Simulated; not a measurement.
All numbers below come from DFT PBE, scalar-relativistic, plane waves, PAW. Settings: cutoff 420 eV, Γ-centred meshes spaced at most about 0.3 Å⁻¹, and about 0.25 Å⁻¹ or finer for metals (2π included), Gaussian smearing. Spin is collinear in cells that carry moments; the others ran without spin or lost their moments.

All energies are static (0 K, no zero-point motion).

**Question.** Which of these relaxed structures of CsLiCr₂Te₂S₃ is the lowest in energy?
A. (parallel moments up to 2.0 μB, with smaller opposite ones on Te) Space group Cm (No. 8), monoclinic, a = 6.843 Å, b = 10.361 Å, c = 7.978 Å, β = 111.2°. Around Cs lie 5 S at 3.58–3.92 Å, 1 Li at 4.01 Å and 6 Te at 4.15–4.36 Å; around Li lie 1 S at 2.42 Å, 2 S at 2.56 Å, 2 Te at 3.02 Å, 4 Cr at 3.10–3.27 Å and 1 Cs at 4.01 Å; Cr has 3 S at 2.20–2.25 Å and 1 Te at 2.51 Å; around Te lie 1 Cr at 2.51 Å, 1 Li at 3.02 Å, 1 Te at 3.20 Å, 1 S at 3.55 Å, 1 Cr at 3.59 Å, 3 S at 3.84–3.93 Å, 2 Te at 3.95 Å, 3 Cs at 4.15–4.36 Å and 1 S at 4.26 Å; S on a site of symmetry 1 is surrounded by 2 Cr at 2.24–2.25 Å, 1 Li at 2.56 Å, 3 S at 3.44–3.53 Å, 2 Cs at 3.76–3.92 Å, 2 Te at 3.84–3.93 Å and 1 S at 3.85 Å; 1 more site not described.
B. (no moments) Space group Cm (No. 8), monoclinic, a = 7.161 Å, b = 9.874 Å, c = 8.122 Å, β = 112.0°. Cs has 3 S at 3.59–3.70 Å, 2 Te at 3.99 Å, 2 S at 4.02 Å, 1 Li at 4.07 Å and 4 Te at 4.37–4.39 Å; Li has 1 S at 2.42 Å, 2 S at 2.57 Å, 2 Te at 2.96 Å, 2 Cr at 2.98 Å, 2 Cr at 3.21 Å and 1 Cs at 4.07 Å; Cr has 3 S at 2.14–2.18 Å and 1 Te at 2.49 Å; around Te lie 1 Cr at 2.49 Å, 1 Li at 2.96 Å, 1 Te at 3.00 Å, 4 S at 3.79–3.88 Å and 1 Cs at 3.99 Å; around S on a site of symmetry 1 lie 2 Cr at 2.18 Å, 1 Li at 2.57 Å, 4 S at 3.49–3.61 Å, 1 Cs at 3.70 Å, 2 Te at 3.81–3.84 Å and 1 Cs at 4.02 Å; 1 more site not described.
C. (parallel moments up to 2.7 μB) Space group P1 (No. 1), triclinic, a = 3.675 Å, b = 6.258 Å, c = 18.879 Å, α = 89.9°, β = 89.7°, γ = 90.0°. Cs on its first site is surrounded by 3 S at 3.59–3.64 Å, 6 Cs at 3.66–3.67 Å, 3 Te at 3.74 Å, 1 Cr at 4.65 Å and 1 Te at 4.66 Å; Li on its first site is surrounded by 6 S at 2.62–2.67 Å; Cr on its first site has 3 S at 2.41–2.42 Å and 3 Te at 2.74 Å; Te on its first site has 2 Te at 2.96 Å, 2 Te at 3.67 Å and 3 Cs at 3.74–3.83 Å; around S on its first site lie 3 Cr at 2.45–2.46 Å and 3 Li at 2.64–2.65 Å; 13 more sites not described.

**Answer.** C. The next of these, A, lies 69 meV/atom higher. Counting S or Te atoms around Cr, Cs and Li (for each partner element, those within 1.25 times its shortest distance or 1.15 times the sum of covalent radii, where it is the nearest in units of that sum or under 1.3; a plus sign parts groups by distance over the sum of covalent radii; a slash parts the counts of unlike sites): C has Cs 6/6+1, Li 6, Cr 6; A has Cs 11, Li 5, Cr 4; B has Cs 11, Li 5, Cr 4. C holds Te–Te chains (shortest 2.96 Å); B holds Te–Te pairs (shortest 3.00 Å) (bonds between like non-metal atoms; other contacts aren't counted). Origin: A and B, invented; C, invented, then shaken at random and relaxed again.

No dispersion correction is applied, so the spacing and binding between layers, chains or molecules are poorly described (P1), and this can change margins and order among such cells. These runs have no spin–orbit coupling, which can matter for Te. No Hubbard U is applied to the 3d shell of Cr. Another magnetic order may lie lower. Cells relaxed within their symmetry can be saddle points. Some types were kept out of the candidates beforehand, so the set may lack a known form.
